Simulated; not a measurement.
# Structures of ScSi3: which is lowest?

Plane-wave DFT with scalar-relativistic PAW potentials, cutoff 420 eV, Γ-centred meshes chosen by cell and gap, Gaussian smearing with energies taken to zero width. Every cell was relaxed (cell and atoms) in a run of its own, within the symmetry of its start. Functional: PBE.

Relaxed structures (starts from databases or built by putting these elements on another compound's sites):
A. P4mm, 4 atoms in the computed cell, a = 3.917 Å, c = 4.189 Å; sites (symmetry × multiplicity) Sc 4mm × 1, Si 2mm. × 2 + 4mm × 1; start: built
B. Pm-3n, 8 atoms in the computed cell, a = 5.066 Å; sites (symmetry × multiplicity) Sc m-3. × 2, Si -4m.2 × 6; start: built
C. Pm-3m, 4 atoms in the computed cell, a = 3.969 Å; sites (symmetry × multiplicity) Sc m-3m × 1, Si 4/mm.m × 3; start: built

Rank them by energy. Could pressure change the order?

| structure | group | E − E(lowest) (meV/atom) | V (Å³/atom) | gap on mesh (eV) |
| --- | --- | --- | --- | --- |
| A | P4mm | 0.0 | 16.07 | 0.00 |
| C | Pm-3m | 10.7 | 15.63 | 0.00 |
| B | Pm-3n | 156 | 16.26 | 0.00 |

A is lowest, 11 meV/atom under C. The two lowest differ in volume by under 3 %, too little for a first-order estimate of what pressure does to that pair (other pairs aren't weighed here); with rigid cells even 3 % in favour of the higher one would need about 4 GPa. Other structures may lie lower than all of these, and vibrations aren't counted.

Timing: 3 timed runs behind this (PBE cell relaxation; inputs of 4 to 8 atoms) took 20 s to 11 min of wall time each, on one thread of AMD EPYC 7R43 (Zen 3). Launch command: `dft run input.yaml --threads 1 --pin off --max-ram 2560MiB --backend cpu --events-out ev --progress --plain --runs-dir out`. The hosts were shared with other jobs. The program was a development build.
